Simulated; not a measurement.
Computed with DFT PBE, scalar-relativistic, plane waves, PAW. Cutoff 420 eV, Γ-centred meshes of about 0.25 Å⁻¹ or finer for metals and 0.3 Å⁻¹ for insulators (2π included), Gaussian smearing. No spin polarisation.

Relaxed structures of Sn₃TeS₂, with energies over the first row. Coordination counts S or Te atoms around Sn (for each partner element, those within 1.25 times its shortest distance or 1.15 times the sum of covalent radii, where it is the nearest in units of that sum or under 1.3; a plus sign parts groups by distance over the sum of covalent radii; the shortest distance is added where it exceeds 1.18 times the sum of covalent radii; a slash parts the counts of unlike sites).

```tsv
#	form	sites	V (Å³/atom)	coordination	ΔE (meV/atom)
1	P-3m1	Sn 1b, 2d; Te 1a; S 2d	27.4	Sn 6/6 from 3.0 Å	0
2	Cmcm	Sn 4c, 4c, 4c; Te 4c; S 4c, 4c	28.1	Sn 1+4/5	34
3	I4/mmm	Sn 4e, 2b; Te 2a; S 4e	27.9	Sn 6	43
4	P3m1	Sn 1b, 1b, 1a; Te 1a; S 1c, 1c	33.9	Sn 3	51
5	P-4m2	Sn 2g, 1b; Te 1a; S 2g	28.8	Sn 4/1+4	111
```

A further structure, relaxed alike:

```xyz
6
Lattice="-2.1272 3.0532 6.3874 2.1272 -3.0532 6.3874 2.1272 3.0532 -6.3874" Properties=species:S:1:pos:R:3 pbc="T T T"
Sn    0.0000    3.0532    0.0000
Sn    0.0000    3.0532    4.0460
Sn    2.1272    0.0000    2.3414
Te    0.0000    0.0000    0.0000
S     0.0000    0.0000    4.3165
S     0.0000    0.0000    8.4584
```

Question: Place it among the others.

Answer: It falls between rows 1 and 2, 26 meV/atom above row 1, with space group Immm (No. 71) and 27.7 Å³/atom. Counting S or Te atoms around Sn, this cell has Sn 6 and row 1 has Sn 6/6 from 3.0 Å. Around Sn on a site of symmetry mmm lie 4 S at 2.97 Å and 2 Te at 3.05 Å; Sn on a site of symmetry mm2 has 4 S at 2.90–3.07 Å and 2 Te at 3.16 Å; around Te lie 6 Sn at 3.05–3.16 Å; around S lie 6 Sn at 2.90–3.07 Å.

The k mesh leaves some 4 meV/atom of noise in the energy of each metallic cell. Weakly bound directions are ill-defined at this level, which has no dispersion term (Cmcm, P3m1, P-4m2), and this can change margins and order among such cells. Spin–orbit coupling, which can matter for Te, is left out. Row 1 has imaginary phonons (to 58i cm⁻¹), so it is a saddle point at this level. Other cells relaxed within their symmetry can be saddle points.

Wall time of the runs, where recorded: PBE cell relaxation (6 runs, 6 to 12 atoms), 2.2 to 8.7 min each on 1 to 4 threads; PBE phonon run, 14 min on 3 threads. They ran on Arm Neoverse V2. Launch command of the longest: `dft run input.yaml --threads 3 --pin off --max-ram 7680MiB --backend cpu --events-out ev --progress --plain --runs-dir out`. The times give a sense of scale, and aren't a controlled comparison. The hosts were shared with other jobs. The program was a development build.
